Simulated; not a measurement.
Theory: DFT PBE, scalar-relativistic, plane waves, PAW. Settings: cutoff 420 eV, Γ-centred meshes spaced at most about 0.3 Å⁻¹, and about 0.25 Å⁻¹ or finer for metals (2π included), Gaussian smearing. Spin is collinear in cells that carry moments; the others ran without spin or lost their moments.

Temperature and zero-point effects are left out.

**Question.** Order these relaxed structures of AlVC4N4 by energy, lowest first, with the energy over the lowest of them.
1. (parallel moments up to 2.0 μB) Space group Cmmm (No. 65), orthorhombic, a = 7.244 Å, b = 7.900 Å, c = 7.290 Å. Al has 4 N at 1.87 Å; V is surrounded by 4 C at 2.09 Å; C is surrounded by 1 N at 1.18 Å and 1 V at 2.09 Å; N has 1 C at 1.18 Å and 1 Al at 1.87 Å.
2. (no moments) Space group P-43m (No. 215), cubic, a = 5.787 Å. Al has 4 N at 1.84 Å; V has 4 C at 1.99 Å; C is surrounded by 1 N at 1.19 Å and 1 V at 1.99 Å; N is surrounded by 1 C at 1.19 Å and 1 Al at 1.84 Å.
3. (parallel moments up to 1.8 μB) Space group P-43m (No. 215), cubic, a = 5.916 Å. Al has 4 C at 1.96 Å; V has 4 N at 1.98 Å; C is surrounded by 1 N at 1.18 Å and 1 Al at 1.96 Å; around N lie 1 C at 1.18 Å and 1 V at 1.98 Å.

**Answer.** 2 (0 meV/atom), 3 (72 meV/atom), 1 (101 meV/atom). All come from invented guesses. Even the lowest of the cells shown lies +0.17 eV/atom against the elements.

The k mesh leaves some 4 meV/atom of noise in the energy of each metallic cell. Weakly bound directions are ill-defined at this level, which has no dispersion term (Cmmm), and this can change margins and order among such cells. In such compounds of V a zero gap at this level may well be an artefact, since no Hubbard U is applied. The magnetic state reached may not be the lowest. Cells relaxed within their symmetry can be saddle points. Some candidate types were left out of the draw beforehand, so a known form may be missing.
